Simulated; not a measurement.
## Trial structures of SnSbS: starts and ends

Method: DFT PBE, scalar-relativistic, plane waves, PAW. All cells share a 420 eV cutoff and Γ-centred k meshes spaced at most about 0.3 Å⁻¹ (about 0.25 or finer for metals, 2π included). No spin polarisation in the final relaxations.

Each guess was relaxed in cell and atoms at zero pressure, within the symmetry of its start. Temperature and zero-point effects are left out. Coordination counts S atoms around Sb and Sn (those within 1.25 times the shortest such distance or 1.15 times the sum of covalent radii; a plus sign parts nearer from farther groups; the shortest distance is added where it is long for a bond).

```csv
guess,made from,start group,V start (Å³/atom),end group,V end (Å³/atom),coordination at the end,gap on mesh (eV),E over the lowest end (meV/atom)
1,BaBiAu type,P6_3/mmc,29.5,?,?,?,?,?
2,YCoC type,P4/mmm,26.7,P4/mmm,29.8,"Sn 8 from 4.1 Å, Sb 4",0,222
3,YCoC type,P4/mmm,26.7,P4/mmm,28.6,"Sn 2, Sb 4",0,244
4,SnSeS type,P3m1,26.6,P3m1,26.5,"Sn 3, Sb 3+3 from 3.6 Å",0,0
```

Guess 1 as it starts:

```
Sn Sb S
1.0
     4.76379    0.00000    0.00000
    -2.38189    4.12556    0.00000
     0.00000    0.00000    9.00986
Sn Sb S
2 2 2
Cartesian
  0.0000 2.7504 6.7574
  2.3819 1.3752 2.2525
  0.0000 2.7504 2.2525
  2.3819 1.3752 6.7574
  0.0000 0.0000 0.0000
  0.0000 0.0000 4.5049
```

Question: Predict the end of this guess and its energy over the lowest end.

Answer: It ends in space group P6_3/mmc (No. 194), with a = 5.213 Å, c = 6.104 Å, 23.9 Å³/atom and no gap. It lies 0.31 eV/atom over the lowest end, above guess 3 and so the highest of the set. The shortest distance is 3.01 Å (Sn–Sb) in this end and 2.61 Å (Sn–S) in the lowest (guess 4).

Space group P6_3/mmc (No. 194). a = 5.213 Å, b = 5.213 Å, c = 6.104 Å, α = 90.00°, β = 90.00°, γ = 120.00°
```
atom  site  symmetry       x       y       z
  Sn    2d      -6m2  0.3333  0.6667  0.7500
  Sb    2c      -6m2  0.3333  0.6667  0.2500
   S    2a      -3m.  0.0000  0.0000  0.0000
```

The zero of energy is the elements' standard structures at the same level; no fitted shifts are applied. The references include grey tin.

Question: Is the lowest end bound against the elements?

Answer: Too close to call: its formation energy is −0.02 eV/atom. The formation energy is too near zero to say whether this cell lies below the elements.

Weakly bound directions are ill-defined at this level, which has no dispersion term (P3m1), and this can change margins and order among such cells. Spin–orbit coupling, which can matter for Sb, is left out. In P3m1, P4/mmm at 29.8 Å³/atom, P4/mmm at 28.6 Å³/atom an odd number of electrons in the primitive cell allows no gap without spin; a larger cell or a magnetic state could open one. A magnetic state wasn't ruled out in cells without spin, among them P4/mmm at 28.6 Å³/atom. The reference form of S is held partly by dispersion forces, which this level lacks. Cells relaxed within their symmetry can be saddle points. A lower structure may well exist outside this small set. Some types were kept out of the candidates beforehand, so the set may lack a known form.

Timing: 4 of the runs behind this (PBE cell relaxation; inputs of 3 to 6 atoms) took 2.6 to 12 min of wall time each, on one thread of AMD EPYC (Zen 3). Launch command: `dft run input.yaml --threads 1 --pin off --max-ram 2560MiB --backend cpu --events-out ev --progress --plain --runs-dir out`. The hosts were shared, so the times are rough. The program was a development build.
